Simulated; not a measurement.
## Polymorphs of PbS

The calculation used DFT PBE, scalar-relativistic, plane waves, PAW. Settings: cutoff 420 eV, Γ-centred meshes spaced at most about 0.3 Å⁻¹, and about 0.25 Å⁻¹ or finer for metals (2π included), Gaussian smearing. No spin polarisation.

Energies over the elements count from the elements' standard structures at the same level, with no fitted energy shifts.

Temperature and zero-point effects are left out. The comparison covers the computed candidates alone. For metals, differences of a few meV/atom aren't resolved. Weakly bound directions are ill-defined at this level, which has no dispersion term (C2/m at 50.3 Å³/atom, C2/m at 52.7 Å³/atom, C2/m at 100.1 Å³/atom), and this can change margins and order among such cells. Spin–orbit coupling, which can matter for Pb, is left out. Kohn–Sham gaps at this level usually fall short of measured ones. The missing spin–orbit coupling can work the other way here. The zero gap of P6_3/mmc at 27.5 Å³/atom, P-6m2 may come from the functional, which often closes small gaps. The reference form of S is held partly by dispersion forces, which this level lacks.

Invented guesses and database cells were relaxed alike, and ends that match in structure were merged. ΔE counts from the first row. Coordination counts S atoms around Pb (those within 1.25 times the shortest such distance or 1.15 times the sum of covalent radii; a plus sign parts nearer from farther groups; the shortest distance is added where it is long for a bond). The ends were matched against large subsets of the Crystallography Open Database and the Materials Project, so a missing match doesn't prove that a structure is unreported.

```
 #                               reached from                      type and space group  atoms  Å³/atom     coordination  ΔE (meV/atom)  gap on mesh (eV)                      in databases                                           checks
 1                      a measured cell (COD)                rock salt, Fm-3m (No. 225)      2     27.1  Pb 6 from 3.0 Å              0              0.49                               COD              no imaginary mode on a 2×2×1 q mesh
 2                   a Materials Project cell                             C2/m (No. 12)      4     50.3           Pb 1+4             59              2.07                 Materials Project                                                -
 3                 a cell as deposited in COD                             C2/m (No. 12)      4     52.7           Pb 1+4             59              2.07                               COD                                                -
 4                   a Materials Project cell                             C2/m (No. 12)      4    100.1           Pb 1+4             59              2.07                 Materials Project                                                -
 5  6-connected net, two elements alternating       nickel arsenide, P6_3/mmc (No. 194)      4     27.5  Pb 6 from 3.0 Å             60              0.00  matches a Materials Project cell  imaginary modes on a 2×2×1 q mesh (to 66i cm⁻¹)
 6  5-connected net, two elements alternating                        P6_3/mmc (No. 194)      4     33.0             Pb 5             75              1.45                          no match                                                -
 7  6-connected net, two elements alternating  anti-nickel arsenide, P6_3/mmc (No. 194)      4     27.1  Pb 6 from 3.0 Å             82              0.26                          no match                                                -
 8                          AgAu type (P-6m2)         tungsten carbide, P-6m2 (No. 187)      2     27.4  Pb 6 from 3.0 Å            123              0.00  matches a Materials Project cell                                                -
 9  6-connected net, two elements alternating                          I4_1md (No. 109)      4     27.2  Pb 6 from 3.0 Å            130              0.75                          no match                                                -
10  5-connected net, two elements alternating                          P3_212 (No. 153)      6     30.5             Pb 5            255              0.24                          no match                                                -
```

The lowest: Space group Fm-3m (No. 225), cubic, a = 6.010 Å. Pb is surrounded by 6 S at 3.00 Å; S is surrounded by 6 Pb at 3.00 Å. Its energy over the elements is −0.550 eV/atom. It is a structure that the Crystallography Open Database (COD) lists.

Space group Fm-3m (No. 225). a = 6.010 Å, b = 6.010 Å, c = 6.010 Å, α = 90.00°, β = 90.00°, γ = 90.00°
```tsv
atom	site	symmetry	x	y	z
Pb	4a	m-3m	0.0000	0.0000	0.0000
S	4b	m-3m	0.5000	0.0000	0.0000
```

The second: Space group C2/m (No. 12), monoclinic, a = 6.005 Å, b = 6.005 Å, c = 11.215 Å, β = 95.6°. Pb is surrounded by 1 S at 2.69 Å and 4 S at 3.00–3.01 Å; around S lie 1 Pb at 2.69 Å and 4 Pb at 3.00–3.01 Å. Counting S atoms around Pb, the first has Pb 6 from 3.0 Å and the second has Pb 1+4. Shaken at random and relaxed again, row 6 falls into row 1, 75 meV/atom lower, so it is a saddle point or a shallow minimum. Cells without such a test can be saddle points. Some structure types and database cells were kept out of the candidates from the start, so a known form may be missing.

Rock salt comes out lowest, as expected for galena. The six-coordinate forms share nearly the same shortest Pb–S distance, so their energy differences stem mainly from how the neighbours are arranged. Octahedra around both atoms suit σ bonding through mutually perpendicular p orbitals. Trigonal prisms around S (nickel arsenide), Pb (anti-nickel arsenide) or both (tungsten carbide) cost 60, 82 and 123 meV/atom. The I4_1md form, probably also prismatic at both sites, fits this pattern at 130 meV/atom.

The three C2/m entries appear to be one layer at different spacings, since energy and gap stay fixed as the volume changes. Its bond lengths suggest a two-plane slab of rock salt, with the bond between the planes shortened to 2.69 Å to compensate for lost neighbours. Its wider gap then probably reflects confinement and reduced band dispersion, and its 59 meV/atom is closer to a surface cost than to the energy of a distinct bulk polymorph. No candidate is denser than rock salt, so the set offers no evident high-pressure successor.
